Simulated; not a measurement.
## ZrS (rocksalt structure): a workflow

Computed with an electronic-structure code (plane waves, PAW, 420 eV cutoff): PBE, scalar-relativistic, no spin polarisation, 12×12×12 k-mesh, Gaussian smearing of 0.05 eV; PAW files: the program's generated set soft_2.

The compound is reported in the structure type of the start.

The start:

```
Zr S
1.0
     0.00000    2.63372    2.63372
     2.63372    0.00000    2.63372
     2.63372    2.63372    0.00000
Zr S
1 1
Direct
  0.50000 0.50000 0.50000
  0.00000 0.00000 0.00000
```

The first steps of the search for zero pressure:

| run | level | k-mesh | kind | V (Å³/atom) | P (GPa) | gap on the mesh (eV) |
| --- | --- | --- | --- | --- | --- | --- |
| 1 | PBE | 12×12×12 | fixed cell | 18.27 | -2.9 | metal |

(1) At which volume does PBE reach zero pressure?

Answer:

(1) 17.85 Å³/atom, about 2.3 % under the start.

The steps that followed:

| run | level | k-mesh | kind | V (Å³/atom) | P (GPa) | E − E(final) (meV/atom) | gap on the mesh (eV) |
| --- | --- | --- | --- | --- | --- | --- | --- |
| 2 | PBE | 12×12×12 | fixed cell | 17.91 | -0.4 | 0.1 | metal |
| 3 | PBE | 12×12×12 | fixed cell | 17.85 | 0.0 | 0.0 | metal |

Cell and atoms are those of this level's equilibrium.

The final structure (symmetry read at 0.01 Å). It takes space group Fm-3m (No. 225, cubic). Conventional cell: a = 5.227 Å, b = 5.227 Å, c = 5.227 Å, α = 90.00°, β = 90.00°, γ = 90.00°. Zr (site symmetry m-3m) has 6 S at 2.61 Å as nearest neighbours. Around S (site symmetry m-3m) lie 6 Zr at 2.61 Å. (Neighbours are counted to 15 % beyond the shortest distance.)

At the final geometry the gap, band path included, is zero (metallic). The equation of state gives B0 = 134 GPa and B0′ = 4.5. Against the elements' standard states, run alike and uncorrected, the formation energy is -1.39 eV/atom. 

**What lies behind the numbers.**

A formal count (Zr⁴⁺, S²⁻) leaves 2 electrons a formula unit beyond the anions' closed shells. They go into the bands above the anion p states, which fits the metal found.

Run times: 11 of the runs behind this (PBE single point; inputs of 2 atoms) took 0.82 to 5.4 s of wall time each (median 0.94 s), on 4 threads of Arm Neoverse V1. Launch command: `dft run input.yaml --threads 4 --pin off --max-ram 7168MiB --backend cpu --events-out ev --progress --plain --runs-dir out`. The hosts were shared, so the times are rough. The program was a development build.
